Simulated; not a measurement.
# ZnSnN2: short molecular dynamics of a 4-atom cell

How do the atoms of ZnSnN2 (ordering on zincblende) move when started on their sites? Runs: PBEsol, 40 steps of 3 fs at constant energy, with velocities drawn for 1300 K; r2SCAN, 20 steps of 3 fs under a Langevin thermostat at 100 K. The cell is a 1×1×1 supercell of the structure relaxed with r2SCAN.

All numbers below are computed with an electronic-structure code (DFT, plane waves, PAW, no spin polarisation).

## 1. The starting structure

The cell holds 4 atoms (N2SnZn): a = 5.808 Å, b = 5.808 Å, c = 5.808 Å, α = 33.91°, β = 33.91°, γ = 33.91°.

Coordinates:

```xyz
4
Lattice="1.6939 0.9780 5.4692 -1.6939 0.9780 5.4692 0.0000 -1.9559 5.4692" Properties=species:S:1:pos:R:3 pbc="T T T"
Zn    1.6939    0.9780    5.5591
Sn    0.0000    0.0000    8.1233
N     0.0000    0.0000    6.1085
N     0.0000    0.0000   14.3915
```

## 2. Run 1: PBEsol

Contents of input.yaml:

```yaml
crystal:
  lattice:
    - [1.6938911213, 0.9779684949, 5.4691800204]
    - [-1.6938911213, 0.9779684949, 5.4691800204]
    - [0.0, -1.9559369897, 5.4691800204]
  atoms:
    - { symbol: Zn, position: [1.005482442, 0.005482442, 0.005482442] }
    - { symbol: Sn, position: [0.4950926466, 0.4950926466, 0.4950926466] }
    - { symbol: "N", position: [0.3722977457, 0.3722977457, 0.3722977457] }
    - { symbol: "N", position: [0.8771271659, 0.8771271659, 0.8771271659] }
kpoints:
  mp_grid: { grid: [4, 4, 4] }
hamiltonian:
  xc: pbesol
scf:
  occupations: { method: fermi_dirac, width: 0.112 }
md:
  ensemble: nve
  temperature: 1300
  timestep: 3.0
  n_steps: 40
  initial_velocities: maxwell_boltzmann
  seed: 9896
```

Launch:

```
dft run input.yaml --threads 4 --pin off --max-ram 3686MiB --backend cpu --events-out ev --progress --plain --runs-dir out
```

The program printed, cut to the lines that bear on the results:

```text
Warning: md: disabling space-group detection — thermal motion breaks the input geometry's symmetry, so no spatial operation reduces the k-mesh or symmetrises the density; time reversal is kept, so that k and −k are solved as one point where they differ and the mesh holds both, and exact [...]
Warning: RAYON_NUM_THREADS=4 ignored (pool sized by the plan → 4); use --threads N
[...]
Pseudopotentials: kind: paw
Pseudopotential: Zn, paw, valence charge 12, recommended cutoff 420 eV (normal), Zn.paw
Pseudopotential: Sn, paw, valence charge 14, recommended cutoff 420 eV (normal), Sn.paw
Pseudopotential: N, paw, valence charge 5, recommended cutoff 420 eV (normal), N.paw
Functional definition: PBEsol
[...]
Crystal: 4 atoms, lattice volume = 54.361 Å³
Basis set: ecut = 420 eV, 1075 PW (Γ), FFT grids on a1−a3, a2−a3, a3, exchange–correlation on 48×48×80 points (8 copies of the dense FFT grid, shifted against one another)
Bands: 22, of which v1, the nominal top of the filled ones, is band 18 counted from 1 (17 counted from 0)
Symmetry: 1 space group operations
k-points: 36 of 64 (time reversal used)
[...]
SCF iter   1: F=—  HF=-9987.384421 eV  |F-HF|=—  |Δ(HF+E_count)|=         —  Δρ=1.19e-2  dr2=8.01e-2  ethr=1.77e-3  ⟨swp⟩=5.7  Hψ=3823  notcnv=0
[...]
md step     0: t =     0.00 fs  T =  1300.0 K  F+E_penalty+E_count = -9987.36181388 eV  E_kin = 0.504114 eV  conserved = -9986.85769989 eV  (11 SCF iters)
[...]
SCF iter  10: F=-9987.335650 eV  HF=-9987.335650 eV  |F-HF|=4.42e-10  |Δ(HF+E_count)|=   2.82e-9  Δρ=1.38e-6  dr2=1.63e-9  ethr=1.11e-11  ⟨swp⟩=3.8  Hψ=3497  notcnv=0
[...]
```

## 3. More of the same log: nve at 1300 K

The log, continued, cut to the lines that bear on the results:

```text
md step     1: t =     3.00 fs  T =  1232.2 K  F+E_penalty+E_count = -9987.33565032 eV  E_kin = 0.477829 eV  conserved = -9986.85782127 eV  (10 SCF iters)
[...]
md step    11: t =    33.00 fs  T =  1023.6 K  F+E_penalty+E_count = -9987.25287405 eV  E_kin = 0.396917 eV  conserved = -9986.85595750 eV  (6 SCF iters)
[...]
md step    21: t =    63.00 fs  T =   477.3 K  F+E_penalty+E_count = -9987.03896092 eV  E_kin = 0.185099 eV  conserved = -9986.85386190 eV  (5 SCF iters)
[...]
md step    31: t =    93.00 fs  T =   388.0 K  F+E_penalty+E_count = -9987.00471893 eV  E_kin = 0.150471 eV  conserved = -9986.85424755 eV  (6 SCF iters)
[...]
md step    39: t =   117.00 fs  T =   450.6 K  F+E_penalty+E_count = -9987.02981854 eV  E_kin = 0.174715 eV  conserved = -9986.85510349 eV  (5 SCF iters)
[...]
md step    40: t =   120.00 fs  T =   363.9 K  F+E_penalty+E_count = -9986.99508001 eV  E_kin = 0.141131 eV  conserved = -9986.85394897 eV  (9 SCF iters)
SCF converged after 9 iterations
Free energy (F): -9986.995080 eV
[...]
E sigma→0 (E₀):  -9986.987886 eV
Entropy (-TS):   -0.014388 eV (-3.597 meV/atom)
Fermi energy:    10.387795 eV
[...]
--- Forces (eV/Å), atoms counted from 1 ---
  atom   1  Zn    -0.41629834    -0.90762685     0.95404358
  atom   2  Sn     0.23848774     1.02601146     0.74427356
  atom   3  N      0.41715459     0.67693719     0.00906431
  atom   4  N     -0.23934888    -0.79532463    -1.70740891
[...]
--- MD trajectory: 40 steps, t = 0.0 → 120.0 fs ---
  final state: T = 363.9 K   F+E_penalty+E_count = -9986.99508001 eV   E_kin = 0.141131 eV
  conserved energy: peak-to-peak 6.986e-3 eV (1.747e-3 eV/atom) over 120.0 fs
```

Wall time 61 s (4 threads of Arm Neoverse N1, shared host); peak memory 0.46 GiB.

## 4. The trajectory

One step in 3; energies are changes from step 0; msd is the mean square displacement from the start, the centre of mass held:

| time (fs) | T (K) | potential energy change (meV/atom) | total energy change (meV/atom) | msd Zn (Å²) | msd N (Å²) | msd Sn (Å²) |
| --- | --- | --- | --- | --- | --- | --- |
| 0.0 | 1300 | 0.0 | 0.00 | 0.000 | 0.000 | 0.000 |
| 9.0 | 774 | 51.9 | 0.86 | 0.002 | 0.018 | 0.000 |
| 18.0 | 440 | 84.8 | 1.45 | 0.007 | 0.034 | 0.002 |
| 27.0 | 930 | 36.2 | 0.35 | 0.016 | 0.019 | 0.005 |
| 36.0 | 964 | 33.1 | 0.56 | 0.028 | 0.008 | 0.012 |
| 45.0 | 570 | 71.8 | 0.97 | 0.041 | 0.017 | 0.018 |
| 54.0 | 301 | 98.1 | 1.20 | 0.052 | 0.036 | 0.022 |
| 63.0 | 477 | 80.7 | 0.96 | 0.061 | 0.047 | 0.024 |
| 72.0 | 755 | 53.2 | 0.41 | 0.070 | 0.054 | 0.024 |
| 81.0 | 554 | 73.2 | 0.88 | 0.078 | 0.064 | 0.025 |
| 90.0 | 372 | 91.0 | 1.01 | 0.084 | 0.062 | 0.027 |
| 99.0 | 431 | 85.1 | 0.87 | 0.088 | 0.041 | 0.030 |
| 108.0 | 514 | 77.0 | 0.79 | 0.088 | 0.021 | 0.030 |
| 117.0 | 451 | 83.0 | 0.65 | 0.083 | 0.018 | 0.027 |
| 120.0 | 364 | 91.7 | 0.94 | 0.080 | 0.021 | 0.025 |

time (fs), T (K) and a bar:
```
      0.0       1300 ##############################
      6.0       1039 ######################
      9.0        774 ##############
     15.0        409 ###
     21.0        589 ########
     27.0        930 ###################
     30.0       1015 #####################
     36.0        964 ####################
     42.0        715 ############
     48.0        441 ####
     51.0        347 #
     57.0        310 
     63.0        477 #####
     69.0        699 ############
     72.0        755 #############
     78.0        667 ###########
     84.0        449 ####
     90.0        372 ##
     93.0        388 ##
     99.0        431 ####
    105.0        481 #####
    111.0        531 #######
    114.0        513 ######
    120.0        364 ##
```

## 5. Positions and forces

Extended XYZ, with forces in eV/Å:

```xyz
4
Lattice="1.694 0.978 5.469 -1.694 0.978 5.469 0.000 -1.956 5.469" Properties=species:S:1:pos:R:3:forces:R:3 pbc="T T T" time_fs=15.0 T=409 dE=0.3523
Zn    1.730    1.036    5.584   -1.145    0.531   -0.451
Sn   -0.005   -0.030    8.134   -0.451   -1.810   -1.768
N    -0.077    0.123    6.023    1.173   -0.936    0.942
N    -0.048   -0.139   14.266    0.424    2.214    1.276
4
Lattice="1.694 0.978 5.469 -1.694 0.978 5.469 0.000 -1.956 5.469" Properties=species:S:1:pos:R:3:forces:R:3 pbc="T T T" time_fs=30.0 T=1015 dE=0.1119
Zn    1.734    1.108    5.595   -0.371   -0.134   -0.476
Sn   -0.017   -0.084    8.118   -0.222    0.905   -0.730
N    -0.008    0.128    6.061    0.304   -0.233    0.418
N    -0.033   -0.026   14.313    0.289   -0.538    0.788
4
Lattice="1.694 0.978 5.469 -1.694 0.978 5.469 0.000 -1.956 5.469" Properties=species:S:1:pos:R:3:forces:R:3 pbc="T T T" time_fs=45.0 T=570 dE=0.2871
Zn    1.725    1.175    5.591    0.270   -0.863   -0.410
Sn   -0.033   -0.125    8.091    0.544    1.219    1.840
N     0.118    0.098    6.150   -0.310    0.690   -0.917
N     0.012    0.045   14.474   -0.504   -1.046   -0.513
4
Lattice="1.694 0.978 5.469 -1.694 0.978 5.469 0.000 -1.956 5.469" Properties=species:S:1:pos:R:3:forces:R:3 pbc="T T T" time_fs=60.0 T=374 dE=0.3636
Zn    1.725    1.217    5.574    0.663   -0.480   -0.040
Sn   -0.040   -0.146    8.093    0.332    0.842    1.809
N     0.196    0.154    6.135   -0.810    0.142    0.008
N    -0.003   -0.036   14.550   -0.185   -0.504   -1.777
4
Lattice="1.694 0.978 5.469 -1.694 0.978 5.469 0.000 -1.956 5.469" Properties=species:S:1:pos:R:3:forces:R:3 pbc="T T T" time_fs=75.0 T=744 dE=0.2174
Zn    1.745    1.242    5.554    0.504   -0.391   -0.136
Sn   -0.041   -0.151    8.125    0.051   -0.059   -0.375
N     0.154    0.233    6.107   -0.766   -0.431    0.332
N    -0.046   -0.185   14.400    0.211    0.881    0.180
4
Lattice="1.694 0.978 5.469 -1.694 0.978 5.469 0.000 -1.956 5.469" Properties=species:S:1:pos:R:3:forces:R:3 pbc="T T T" time_fs=90.0 T=372 dE=0.3639
Zn    1.779    1.254    5.531   -0.460   -0.421    0.164
Sn   -0.041   -0.158    8.152   -0.201   -0.358   -1.536
N     0.009    0.251    6.120    0.322   -0.510   -0.149
N    -0.061   -0.202   14.267    0.340    1.289    1.521
4
Lattice="1.694 0.978 5.469 -1.694 0.978 5.469 0.000 -1.956 5.469" Properties=species:S:1:pos:R:3:forces:R:3 pbc="T T T" time_fs=105.0 T=481 dE=0.3211
Zn    1.799    1.252    5.512   -0.908   -0.367    0.188
Sn   -0.043   -0.167    8.153    0.230    1.539   -1.315
N    -0.093    0.193    6.123    0.884   -0.281    0.189
N    -0.032   -0.061   14.347   -0.206   -0.892    0.938
4
Lattice="1.694 0.978 5.469 -1.694 0.978 5.469 0.000 -1.956 5.469" Properties=species:S:1:pos:R:3:forces:R:3 pbc="T T T" time_fs=120.0 T=364 dE=0.3667
Zn    1.793    1.236    5.502   -0.416   -0.908    0.954
Sn   -0.043   -0.152    8.132    0.238    1.026    0.744
N    -0.074    0.104    6.148    0.417    0.677    0.009
N    -0.026   -0.024   14.541   -0.239   -0.795   -1.707
```

## 6. Run 2: r2SCAN

input.yaml, as its differences from that of step 2:

```diff
@@ -13,11 +13,11 @@
 hamiltonian:
-  xc: pbesol
+  xc: r2scan
 scf:
-  occupations: { method: fermi_dirac, width: 0.112 }
+  occupations: { method: fermi_dirac, width: 0.02 }
 md:
-  ensemble: nve
-  temperature: 1300
+  ensemble: nvt_langevin
+  temperature: 100
   timestep: 3.0
-  n_steps: 40
+  n_steps: 20
   initial_velocities: maxwell_boltzmann
-  seed: 9896
+  seed: 5832
```

Launch:

```
dft run input.yaml --threads 4 --pin off --max-ram 3686MiB --backend cpu --events-out ev --progress --plain --runs-dir out
```

The program printed, cut to the lines that bear on the results:

```text
Warning: md: disabling space-group detection — thermal motion breaks the input geometry's symmetry, so no spatial operation reduces the k-mesh or symmetrises the density; time reversal is kept, so that k and −k are solved as one point where they differ and the mesh holds both, and exact [...]
Warning: RAYON_NUM_THREADS=4 ignored (pool sized by the plan → 4); use --threads N
[...]
[... 1 set-up line as earlier in the session ...]
Pseudopotential: Zn, paw, valence charge 12, recommended cutoff 500 eV (meta_gga), Zn.paw
Pseudopotential: Sn, paw, valence charge 14, recommended cutoff 500 eV (meta_gga), Sn.paw
Pseudopotential: N, paw, valence charge 5, recommended cutoff 500 eV (meta_gga), N.paw
Functional definition: r2SCAN
[...]
Crystal: 4 atoms, lattice volume = 54.361 Å³
Basis set: ecut = 500 eV, 1399 PW (Γ), FFT grids on a1−a3, a2−a3, a3, exchange–correlation on 100×100×180 points (64 copies of the dense FFT grid, shifted against one another)
Bands: 22, of which v1, the nominal top of the filled ones, is band 18 counted from 1 (17 counted from 0)
[...]
md step    15: t =    45.00 fs  T =    55.4 K  F+E_penalty+E_count = -10133.74097929 eV  E_kin = 0.028639 eV  (5 SCF iters)
[...]
md step    19: t =    57.00 fs  T =    28.4 K  F+E_penalty+E_count = -10133.72831723 eV  E_kin = 0.014662 eV  (6 SCF iters)
[...]
md step    20: t =    60.00 fs  T =    34.9 K  F+E_penalty+E_count = -10133.73344536 eV  E_kin = 0.018066 eV  (7 SCF iters)
[...]
SCF iter   2: F=-10133.733445 eV  HF=-10133.733445 eV  |F-HF|=2.80e-10  |Δ(HF+E_count)|=   1.24e-9  Δρ=1.79e-6  dr2=8.16e-10  dr2_τ=7.76e-11  ethr=6.73e-12  ⟨swp⟩=5.0  Hψ=2805  notcnv=0
[...]
SCF converged after 2 iterations
Free energy (F): -10133.733445 eV
[...]
E sigma→0 (E₀):  -10133.733008 eV
Entropy (-TS):   -0.000874 eV (-0.218 meV/atom)
Fermi energy:    10.308924 eV
[...]
--- Forces (eV/Å), atoms counted from 1 ---
  atom   1  Zn    -0.03441324     0.20050079     0.05663712
  atom   2  Sn    -0.50778753    -0.24490374    -0.30155905
  atom   3  N      0.02507803    -0.39354630    -0.02886636
  atom   4  N      0.51711604     0.43794013     0.27379257
[...]
--- MD trajectory: 20 steps, t = 0.0 → 60.0 fs ---
  final state: T = 34.9 K   F+E_penalty+E_count = -10133.73344536 eV   E_kin = 0.018066 eV
```

Run time: 92 s. Hardware: 4 threads of Arm Neoverse N1, shared host; peak memory 0.6 GiB.

## 7. Frames and traces

The trajectory, every 2 steps (energies from step 0); msd is the mean square displacement from the start, the centre of mass held:

| time (fs) | T (K) | potential energy change (meV/atom) | msd N (Å²) | msd Zn (Å²) | msd Sn (Å²) |
| --- | --- | --- | --- | --- | --- |
| 0.0 | 75 | 0.0 | 0.000 | 0.000 | 0.000 |
| 6.0 | 69 | 3.0 | 0.001 | 0.000 | 0.000 |
| 12.0 | 26 | 8.8 | 0.002 | 0.000 | 0.000 |
| 18.0 | 24 | 11.0 | 0.003 | 0.000 | 0.000 |
| 24.0 | 41 | 7.6 | 0.002 | 0.000 | 0.000 |
| 30.0 | 78 | 3.3 | 0.001 | 0.001 | 0.000 |
| 36.0 | 85 | 2.0 | 0.001 | 0.001 | 0.000 |
| 42.0 | 62 | 5.1 | 0.002 | 0.001 | 0.000 |
| 48.0 | 34 | 8.8 | 0.004 | 0.001 | 0.000 |
| 54.0 | 36 | 10.5 | 0.006 | 0.001 | 0.001 |
| 60.0 | 35 | 9.0 | 0.006 | 0.001 | 0.001 |

time (fs), T (K) and a bar:
```
      0.0         75 #########################
      3.0         70 #######################
      6.0         69 ######################
      9.0         40 #########
     12.0         26 ##
     15.0         21 
     18.0         24 #
     21.0         31 #####
     24.0         41 #########
     27.0         58 #################
     30.0         78 ##########################
     33.0         86 ##############################
     36.0         85 #############################
     39.0         72 #######################
     42.0         62 ###################
     45.0         55 ################
     48.0         34 ######
     51.0         40 #########
     54.0         36 #######
     57.0         28 ###
     60.0         35 ######
```

## 8. Positions and forces

Positions (Å) and forces (eV/Å):

```xyz
4
Lattice="1.694 0.978 5.469 -1.694 0.978 5.469 0.000 -1.956 5.469" Properties=species:S:1:pos:R:3:forces:R:3 pbc="T T T" time_fs=6.0 T=69 dE=0.0121
Zn    1.694    0.981    5.558    0.035   -0.052   -0.001
Sn   -0.002   -0.003    8.122    0.200    0.362    0.166
N     0.005   -0.007    6.104   -0.027    0.087    0.098
N     0.014    0.031   14.412   -0.208   -0.396   -0.262
4
Lattice="1.694 0.978 5.469 -1.694 0.978 5.469 0.000 -1.956 5.469" Properties=species:S:1:pos:R:3:forces:R:3 pbc="T T T" time_fs=15.0 T=21 dE=0.0429
Zn    1.691    0.989    5.558    0.064   -0.134    0.042
Sn   -0.002   -0.008    8.122    0.344    0.648    0.166
N     0.008   -0.011    6.098   -0.047    0.190    0.278
N     0.024    0.059   14.432   -0.361   -0.704   -0.487
4
Lattice="1.694 0.978 5.469 -1.694 0.978 5.469 0.000 -1.956 5.469" Properties=species:S:1:pos:R:3:forces:R:3 pbc="T T T" time_fs=24.0 T=41 dE=0.0305
Zn    1.690    1.001    5.561    0.086   -0.207    0.010
Sn   -0.001   -0.010    8.123    0.163    0.547    0.265
N     0.012   -0.007    6.104   -0.085    0.235    0.175
N     0.012    0.045   14.429   -0.164   -0.575   -0.450
4
Lattice="1.694 0.978 5.469 -1.694 0.978 5.469 0.000 -1.956 5.469" Properties=species:S:1:pos:R:3:forces:R:3 pbc="T T T" time_fs=30.0 T=78 dE=0.0133
Zn    1.690    1.007    5.562    0.105   -0.189    0.018
Sn    0.002   -0.011    8.127   -0.066    0.363    0.260
N     0.017    0.002    6.115   -0.123    0.182   -0.015
N    -0.004    0.022   14.418    0.083   -0.356   -0.263
4
Lattice="1.694 0.978 5.469 -1.694 0.978 5.469 0.000 -1.956 5.469" Properties=species:S:1:pos:R:3:forces:R:3 pbc="T T T" time_fs=36.0 T=85 dE=0.0079
Zn    1.692    1.011    5.560    0.108   -0.142    0.036
Sn    0.003   -0.011    8.131   -0.262    0.037    0.148
N     0.020    0.014    6.124   -0.145    0.087   -0.186
N    -0.020   -0.011   14.400    0.300    0.018    0.002
4
Lattice="1.694 0.978 5.469 -1.694 0.978 5.469 0.000 -1.956 5.469" Properties=species:S:1:pos:R:3:forces:R:3 pbc="T T T" time_fs=45.0 T=55 dE=0.0283
Zn    1.695    1.015    5.559    0.047    0.012    0.040
Sn    0.007   -0.012    8.134   -0.375   -0.431   -0.029
N     0.011    0.048    6.131   -0.082   -0.149   -0.350
N    -0.028   -0.049   14.378    0.410    0.567    0.338
4
Lattice="1.694 0.978 5.469 -1.694 0.978 5.469 0.000 -1.956 5.469" Properties=species:S:1:pos:R:3:forces:R:3 pbc="T T T" time_fs=54.0 T=36 dE=0.0422
Zn    1.697    1.018    5.558   -0.023    0.164    0.032
Sn    0.015   -0.014    8.136   -0.477   -0.454   -0.223
N     0.000    0.082    6.125    0.003   -0.351   -0.199
N    -0.029   -0.055   14.373    0.497    0.640    0.390
4
Lattice="1.694 0.978 5.469 -1.694 0.978 5.469 0.000 -1.956 5.469" Properties=species:S:1:pos:R:3:forces:R:3 pbc="T T T" time_fs=60.0 T=35 dE=0.0359
Zn    1.697    1.022    5.556   -0.034    0.201    0.057
Sn    0.020   -0.016    8.136   -0.508   -0.245   -0.302
N    -0.002    0.092    6.118    0.025   -0.394   -0.029
N    -0.024   -0.043   14.380    0.517    0.438    0.274
```

## 9. Results

```
                                    quantity                                    value
                               run 1: length                         40 steps of 3 fs
     run 1: temperature, first and last step                           1300 and 364 K
             run 1: temperature, second half            mean 505 K, from 364 to 755 K
        run 1: potential energy, second half  +78 meV/atom from this run's first step
   run 1: largest change of the total energy                            1.72 meV/atom
run 1: mean square displacement, second half           Zn 0.079, N 0.044, Sn 0.027 Å²
                               run 2: length                         20 steps of 3 fs
     run 2: temperature, first and last step                              75 and 35 K
             run 2: temperature, second half               mean 56 K, from 28 to 86 K
        run 2: potential energy, second half   +6 meV/atom from this run's first step
run 2: mean square displacement, second half           N 0.003, Zn 0.001, Sn 0.000 Å²
```

In words: Run 1: The temperature starts at 1300 K and averages 505 K in the second half, where it ranges from 364 to 755 K. The total energy strays from its start by at most 1.72 meV/atom, 2.9 % of the mean kinetic energy, fair for a step of 3 fs. No atom gets farther than 0.30 Å from its start, with the drift of the whole removed, against a typical distance of 2.0 Å between sites at the start. Run 2: Against a set 100 K the second half averages 56 K, going from 78 to 35 K over that half; 6 meV/atom has gone into potential energy, and a thermostat that acts over some 100 fs has not made it up in 60 fs. The farthest move is 0.09 Å, against a mean nearest distance of 2.0 Å at the start: no atom has changed site so far. 120 fs on 4 atoms is far too short and small for converged averages.
